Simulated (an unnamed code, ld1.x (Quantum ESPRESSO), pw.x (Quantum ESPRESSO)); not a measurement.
# Ba: does the PAW potential hold in the solid?

ld1.x (Quantum ESPRESSO) 7.5 input, shortened:

```
&input
   title='Ba', zed=56., rel=1, dft='PBE', iswitch=3,
   config='[Xe] 5d0.5 6s1.5 6p0'
 /
 &inputp
   pseudotype=3, lpaw=.true., tm=.true., lloc=-1, rcloc=2.30,
   nlcc=.true., new_core_ps=.true., rcore=2.85,
   which_augfun='BESSEL', rmatch_augfun=2.45
 /
6
5S  1  0   2.00   0.00  2.15  2.85  0.0
6S  2  0   1.50   0.00  2.15  2.85  0.0
5P  2  1   6.00   0.00  2.50  2.95  0.0
6P  3  1   0.00   0.00  2.50  2.95  0.0
5D  3  2   0.50   0.00  2.40  2.95  0.0
5D  3  2   0.00   3.80  2.40  2.95  0.0
 &test
   configts(1)='5s2 5p6 5d0.5 6s1.5 6p0'
 /
```

Atomic tests: largest excitation error: +37 meV (all-electron minus pseudo) for 5s1 5p6 5d0 6s2 6p0, out of 7 test configurations; lowest eigenvalue of the overlap operator: -0.04 (p channel); it is negative, so in a basis up to 400 Ry S is not positive definite.

Crystal test: diamond Ba in pw.x 7.5, no spin, 8³ k-points, Fermi–Dirac smearing 0.01 Ry, cutoffs 40/320 Ry. The lattice is a test structure that the element need not adopt, and mesh and smearing are coarse.

pw.x input:

```
&control
  calculation='scf', prefix='x', pseudo_dir='./', outdir='./tmp', tstress=.true., disk_io='low'
/
&system
  ibrav=0, nat=2, ntyp=1, ecutwfc=40, ecutrho=320, nbnd=18,
  occupations='smearing', smearing='fd', degauss=0.01
/
&electrons
  conv_thr=1e-09, mixing_beta=0.4, electron_maxstep=70
/
ATOMIC_SPECIES
Ba 1.0 Ba.UPF
CELL_PARAMETERS angstrom
  0.00000000 3.86804928 3.86804928
  3.86804928 0.00000000 3.86804928
  3.86804928 3.86804928 0.00000000
ATOMIC_POSITIONS crystal
Ba 0.0000 0.0000 0.0000
Ba 0.2500 0.2500 0.2500
K_POINTS automatic
8 8 8 0 0 0
```

```bash
pw.x < Ba.scf.in > Ba.scf.out
```

How does the run end?

Failed (cdiaghg: S matrix not positive definite). The atomic test gives a lowest overlap eigenvalue of -0.04 in the p channel. The ghost test of this file was not conclusive. Its overlap operator is not positive definite. The log shows:

```
Message from routine setup:
     using ibrav=0 with symmetry is DISCOURAGED, use correct ibrav instead
     lattice parameter (alat)  =      10.3373  a.u.
     unit-cell volume          =     781.0927 (a.u.)^3
     number of electrons       =        20.00
     number of Kohn-Sham states=           18
     kinetic-energy cutoff     =      40.0000  Ry
     charge density cutoff     =     320.0000  Ry
     scf convergence threshold =      1.0E-09
     Exchange-correlation= SLA  PW   PBX  PBC
     number of k points=    29  Fermi-Dirac smearing, width (Ry)=  0.0100
     iteration #  1     ecut=    40.00 Ry     beta= 0.40
     total energy              =    -872.22537263 Ry
     estimated scf accuracy    <       0.04069409 Ry
     iteration #  2     ecut=    40.00 Ry     beta= 0.40
     total energy              =    -872.22408338 Ry
     estimated scf accuracy    <       0.01117569 Ry
     iteration #  3     ecut=    40.00 Ry     beta= 0.40
     Error in routine cdiaghg (64):
     S matrix not positive definite
```
